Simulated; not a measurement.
# WO3 (ReO3 type): a single-point run

Wanted: a converged single-point run for WO3 (ReO3 type), and a check of what comes out. The structure is shown as the input types it.

Computed with an electronic-structure code (Kohn-Sham DFT, with the functional, basis and potentials that each input names, unless a step's input says otherwise).

## 1. Starting point

It takes space group Pm-3m (No. 221, cubic). The conventional cell has a = 3.826 Å, b = 3.826 Å, c = 3.826 Å, α = 90.00°, β = 90.00°, γ = 90.00°. W (site symmetry m-3m) has 6 O at 1.91 Å in its first shell of neighbours. O (site symmetry 4/mmm) is surrounded by 2 W at 1.91 Å.

As a file:

```
W O
1.0
     3.82615    0.00000    0.00000
     0.00000    3.82615    0.00000
     0.00000    0.00000    3.82615
W O
1 3
Cartesian
  0.0000 0.0000 0.0000
  1.9131 0.0000 0.0000
  0.0000 0.0000 1.9131
  0.0000 1.9131 0.0000
```

## 2. Running it

The input, input.yaml:

```yaml
crystal:
  lattice:
    - [3.8261531403, 0.0, 0.0]
    - [0.0, 3.8261531403, 0.0]
    - [0.0, 0.0, 3.8261531403]
  atoms:
    - { symbol: W, position: [0.0, 0.0, 0.0] }
    - { symbol: O, position: [0.5, 0.0, 0.0] }
    - { symbol: O, position: [0.0, 0.0, 0.5] }
    - { symbol: O, position: [0.0, 0.5, 0.0] }
basis:
  ecutwfc: 420
  ecutrho_ratio: 4
kpoints:
  mp_grid: { grid: [8, 8, 8] }
hamiltonian:
  xc: pbe96
scf:
  occupations: { method: gaussian, width: 0.05 }
  max_iter: 75
output:
  forces: true
  stress: true
```

Started as:

```bash
> dft run input.yaml --threads 2 --pin off --max-ram 2662MiB --backend cpu --events-out ev --progress --plain --runs-dir out
```

**Question.** How will this run end, and is anything wrong with its input?

The program refused the input before any cycle. The line that matters: «line 17 column 7: hamiltonian.xc: unknown variant `pbe96`, expected one of `lda`, `lda-pw`, `pw92`, `pbe`, `pbesol`, `rpbe`, `revpbe`, `blyp`, ...»

The suspect setting: hamiltonian.xc is pbe96. The functional or method isn't one that the program knows by that name.

What to do: set hamiltonian.xc to pbe. Any name on the list would pass the check; a listed functional of a like name need not be the same functional.
